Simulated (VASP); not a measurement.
**Input and output of a VASP PBE relaxation of cell and atoms on YN (rocksalt)**

INCAR

```
LWAVE = .FALSE.
GGA = PE
LREAL = .FALSE.
EDIFFG = -5E-3
PREC = Accurate
NBANDS = 15
ENCUT = 600
IBRION = 2
NELM = 120
ISMEAR = -1
ISIF = 3
NSW = 40
SIGMA = 0.02
EDIFF = 1E-7
LCHARG = .FALSE.
LASPH = .TRUE.
```

KPOINTS

```
KPOINTS created by Atomic Simulation Environment
0
Gamma
8 8 8
0 0 0
```

POSCAR

```
Y  N
 1.0000000000000000
     0.0000000000000000    2.6174339999999998    2.6174339999999998
     2.6174339999999998    0.0000000000000000    2.6174339999999998
     2.6174339999999998    2.6174339999999998    0.0000000000000000
 Y   N
   1   1
Cartesian
  0.0000000000000000  0.0000000000000000  0.0000000000000000
  2.6174339999999998  2.6174339999999998  2.6174339999999998
```

VASP ran with the recommended PBE PAW datasets (16 valence electrons in the cell).

Command

```
mpirun -np 1 vasp_std
```

OSZICAR

```
N       E                     dE             d eps       ncg     rms          rms(c)
DAV:   1     0.602198173940E+02    0.60220E+02   -0.90436E+03   870   0.118E+03
DAV:   2    -0.184609309204E+02   -0.78681E+02   -0.70902E+02  1157   0.249E+02
DAV:   3    -0.218629650755E+02   -0.34020E+01   -0.33797E+01  1081   0.451E+01
DAV:   4    -0.219306239742E+02   -0.67659E-01   -0.67574E-01  1040   0.599E+00
DAV:   5    -0.219320371984E+02   -0.14132E-02   -0.14132E-02  1108   0.694E-01    0.304E+01
DAV:   6    -0.184954161440E+02    0.34366E+01   -0.88787E+00   982   0.254E+01    0.325E+01
DAV:   7    -0.182583190471E+02    0.23710E+00   -0.58145E-01  1088   0.671E+00    0.236E+01
DAV:   8    -0.182573346500E+02    0.98440E-03   -0.27662E-01  1286   0.475E+00    0.107E+01
DAV:   9    -0.182282647244E+02    0.29070E-01   -0.44897E-02  1178   0.215E+00    0.177E+00
DAV:  10    -0.182287977603E+02   -0.53304E-03   -0.45207E-03   940   0.605E-01    0.466E-01
DAV:  11    -0.182288328674E+02   -0.35107E-04   -0.24852E-04  1111   0.145E-01    0.299E-01
DAV:  12    -0.182288236825E+02    0.91849E-05   -0.19781E-05  1095   0.415E-02    0.825E-02
DAV:  13    -0.182288245313E+02   -0.84880E-06   -0.20067E-06   926   0.145E-02    0.512E-03
DAV:  14    -0.182288246207E+02   -0.89417E-07   -0.22330E-07  1113   0.405E-03
   1 F= -.18228825E+02 E0= -.18228815E+02  d E =-.182288E+02
```

From OUTCAR

```
k-points           NKPTS =     29   k-points in BZ     NKDIM =     29   number of bands    NBANDS=     15

   NELECT =      16.0000    total number of electrons

   dimension x,y,z NGX =    28 NGY =   28 NGZ =   28
   dimension x,y,z NGXF=    56 NGYF=   56 NGZF=   56

  energy-cutoff  :      600.00
  volume of cell :       29.48
      direct lattice vectors                 reciprocal lattice vectors
     0.000000000  2.451804393  2.451804393    -0.203931440  0.203931440  0.203931440
     2.451804393  0.000000000  2.451804393     0.203931440 -0.203931440  0.203931440
     2.451804393  2.451804393  0.000000000     0.203931440  0.203931440 -0.203931440

 k-points in reciprocal lattice and weights: KPOINTS created by Atomic Simulation Env
   0.00000000  0.00000000  0.00000000       0.002
   0.12500000  0.00000000  0.00000000       0.016
   0.25000000  0.00000000  0.00000000       0.016
   0.37500000  0.00000000  0.00000000       0.016
   0.50000000  0.00000000  0.00000000       0.008
   0.12500000  0.12500000  0.00000000       0.012
   0.25000000  0.12500000  0.00000000       0.047
   0.37500000  0.12500000  0.00000000       0.047
   ...

 E-fermi :   4.2032

 k-point     1 :       0.0000    0.0000    0.0000
  band No.  band energies     occupation
      1     -36.7716      2.00000
      2     -16.4221      2.00000
      3     -16.4221      2.00000
      4     -16.4221      2.00000
      5      -8.7889      2.00000
      6       4.1028      1.98683
      7       4.1028      1.98683
      8       4.1028      1.98683
      9       7.2261      0.00000
     10       7.2261      0.00000
     11       7.2261      0.00000
     12       8.1720      0.00000
     13       9.1828      0.00000
     14       9.1828      0.00000
     15      14.9053      0.00000

 k-point     2 :       0.1250    0.0000    0.0000
  band No.  band energies     occupation
      1     -36.7550      2.00000
      2     -16.6030      2.00000
      3     -16.4343      2.00000
      4     -16.4343      2.00000
      5      -8.5298      2.00000
      6       3.1976      2.00000
      7       3.6096      2.00000
      8       3.6096      2.00000
      9       7.3344      0.00000
     10       7.5969      0.00000
     11       7.5969      0.00000
     12       9.0315      0.00000
     13       9.9353      0.00000
     14       9.9353      0.00000
     15      15.8742      0.00000

 k-point     3 :       0.2500    0.0000    0.0000
  band No.  band energies     occupation
      1     -36.7147      2.00000
      2     -17.0044      2.00000
      3     -16.4633      2.00000
      4     -16.4633      2.00000
      5      -7.9221      2.00000
      6       1.6827      2.00000
      7       2.7490      2.00000
      8       2.7490      2.00000
      9       7.7440      0.00000
     10       8.5492      0.00000
     11       8.5492      0.00000
     12      10.5651      0.00000
     13      11.5793      0.00000
     14      11.5793      0.00000
     15      17.7259      0.00000

 k-point     4 :       0.3750    0.0000    0.0000
  band No.  band energies     occupation
      1     -36.6740      2.00000
      2     -17.3670      2.00000
      3     -16.4920      2.00000
      4     -16.4920      2.00000
      5      -7.3178      2.00000
      6       0.4979      2.00000
      7       2.1085      2.00000
      8       2.1085      2.00000
      9       8.7221      0.00000
     10       9.7616      0.00000
     11       9.7616      0.00000
     12      11.3084      0.00000
     13      13.2763      0.00000
     14      13.2763      0.00000
     15      17.7968      0.00000

 k-point     5 :       0.5000    0.0000    0.0000
  band No.  band energies     occupation
      1     -36.6570      2.00000
      2     -17.5083      2.00000
      3     -16.5038      2.00000
      4     -16.5038      2.00000
      5      -7.0609      2.00000
      6       0.0471      2.00000
      7       1.8803      2.00000
      8       1.8803      2.00000
      9       9.7532      0.00000
     10      10.4187      0.00000
     11      10.4187      0.00000
     12      10.7774      0.00000
     13      14.1756      0.00000
     14      14.1756      0.00000
     15      17.7354      0.00000

 k-point     6 :       0.1250    0.1250    0.0000
  band No.  band energies     occupation
      1     -36.7496      2.00000
      2     -16.5958      2.00000
      3     -16.4689      2.00000
      4     -16.4689      2.00000
      5      -8.4764      2.00000
      6       2.6595      2.00000
      7       3.8375      2.00000
      8       3.8375      2.00000
      9       6.5812      0.00000
     10       8.1239      0.00000
     11       8.1239      0.00000
     12       8.7145      0.00000
     13       9.3895      0.00000
     14      11.0406      0.00000
     15      16.1749      0.00000

 k-point     7 :       0.2500    0.1250    0.0000
  band No.  band energies     occupation
      1     -36.7173      2.00000
      2     -16.8858      2.00000
      3     -16.5138      2.00000
      4     -16.4943      2.00000
      5      -8.0741      2.00000
      6       1.7398      2.00000
      7       3.1250      2.00000
      8       3.3322      2.00000
      9       6.5555      0.00000
     10       8.9155      0.00000
     11       9.0559      0.00000
     12       9.7294      0.00000
     13      10.3003      0.00000
     14      12.5836      0.00000
     15      17.8121      0.00000

 k-point     8 :       0.3750    0.1250    0.0000
  band No.  band energies     occupation
      1     -36.6767      2.00000
      2     -17.2321      2.00000
      3     -16.5426      2.00000
      4     -16.5391      2.00000
      5      -7.5776      2.00000
      6       0.9425      2.00000
      7       2.2907      2.00000
      8       2.6120      2.00000
      9       7.3062      0.00000
     10       9.9177      0.00000
     11      10.1427      0.00000
     12      11.0426      0.00000
     13      11.9614      0.00000
     14      13.7296      0.00000
     15      17.8834      0.00000

 k-point     9 :       0.5000    0.1250    0.0000
  band No.  band energies     occupation
      1     -36.6518      2.00000
      2     -17.4287      2.00000
      3     -16.5913      2.00000
      4     -16.5389      2.00000
      5      -7.2583      2.00000
      6       0.4310      2.00000
      7       2.0056      2.00000
      8       2.1088      2.00000
      9       8.6144      0.00000
     10      10.0030      0.00000
     11      10.5868      0.00000
     12      11.8672      0.00000
     13      13.6274      0.00000
     14      14.2177      0.00000
     15      17.0296      0.00000

 k-point    10 :      -0.3750    0.1250    0.0000
  band No.  band energies     occupation
      1     -36.6574      2.00000
      2     -17.3863      2.00000
      3     -16.6172      2.00000
      4     -16.5048      2.00000
      5      -7.2934      2.00000
      6       0.4772      2.00000
      7       1.9866      2.00000
      8       2.2322      2.00000
      9       8.8350      0.00000
     10       9.8054      0.00000
     11       9.9520      0.00000
     12      11.7148      0.00000
     13      13.5101      0.00000
     14      14.1189      0.00000
     15      17.2631      0.00000

 k-point    11 :      -0.2500    0.1250    0.0000
  band No.  band energies     occupation
      1     -36.6902      2.00000
      2     -17.1305      2.00000
      3     -16.5949      2.00000
      4     -16.4600      2.00000
      5      -7.6741      2.00000
      6       1.1400      2.00000
      7       2.2770      2.00000
      8       2.8122      2.00000
      9       7.8669      0.00000
     10       8.6170      0.00000
     11       9.9732      0.00000
     12      10.3344      0.00000
     13      12.2592      0.00000
     14      13.0891      0.00000
     15      18.2010      0.00000

 k-point    12 :      -0.1250    0.1250    0.0000
  band No.  band energies     occupation
      1     -36.7306      2.00000
      2     -16.8033      2.00000
      3     -16.5204      2.00000
      4     -16.4306      2.00000
      5      -8.1887      2.00000
      6       2.2021      2.00000
      7       2.9053      2.00000
      8       3.4684      2.00000
      9       7.4057      0.00000
     10       7.7782      0.00000
     11       8.7541      0.00000
     12       9.2312      0.00000
     13      10.8780      0.00000
     14      11.4348      0.00000
     15      17.1705      0.00000

 k-point    13 :       0.2500    0.2500    0.0000
  band No.  band energies     occupation
      1     -36.6963      2.00000
      2     -16.9279      2.00000
      3     -16.5810      2.00000
      4     -16.5810      2.00000
      5      -8.0655      2.00000
      6       1.4937      2.00000
      7       3.6006      2.00000
      8       3.6006      2.00000
      9       5.4453      0.00000
     10       9.5625      0.00000
     11       9.9390      0.00000
     12       9.9529      0.00000
     13       9.9529      0.00000
     14      13.7176      0.00000
     15      19.0673      0.00000

 ...

  Total        0.0020577      0.0020577      0.0020577      0.0000000      0.0000000      0.0000000
  in kB        0.1118428      0.1118428      0.1118428      0.0000000      0.0000000      0.0000000
  external PRESSURE =       0.1118428 kB  Pullay stress =       0.0000000 kB

 POSITION                                       TOTAL-FORCE (eV/Angst)
 -----------------------------------------------------------------------------------
      0.00000      0.00000      0.00000         0.000000      0.000000      0.000000
      2.45180      2.45180      2.45180         0.000000      0.000000     -0.000000
 -----------------------------------------------------------------------------------
    total drift:                                0.000000      0.000000      0.000000

  FREE ENERGIE OF THE ION-ELECTRON SYSTEM (eV)
  ---------------------------------------------------
  free  energy   TOTEN  =       -18.2288246207 eV

  energy  without entropy=      -18.2288060399  energy(sigma->0) =      -18.22881533
```

CONTCAR

```
Y  N
   1.00000000000000
     0.0000000000000000    2.4518043932478224    2.4518043932478224
     2.4518043932478224    0.0000000000000000    2.4518043932478224
     2.4518043932478224    2.4518043932478224    0.0000000000000000
  Y               N
     1     1
Direct
     0.0000000000000000    0.0000000000000000    0.0000000000000000
     0.5000000000000000    0.5000000000000000    0.5000000000000000

  0.00000000E+00  0.00000000E+00  0.00000000E+00
  0.00000000E+00  0.00000000E+00  0.00000000E+00
```

The relaxed cell vector lengths is 3.467, 3.467, 3.467 Å. The relaxed cell volume is 29.48 Å³.

The run was restarted once from its relaxed cell; OSZICAR and OUTCAR are the second run's.

The run (the restart alone) took about 19 s on one core of a shared host (Intel Xeon Platinum 8488C) and held 0.18 GiB at most.
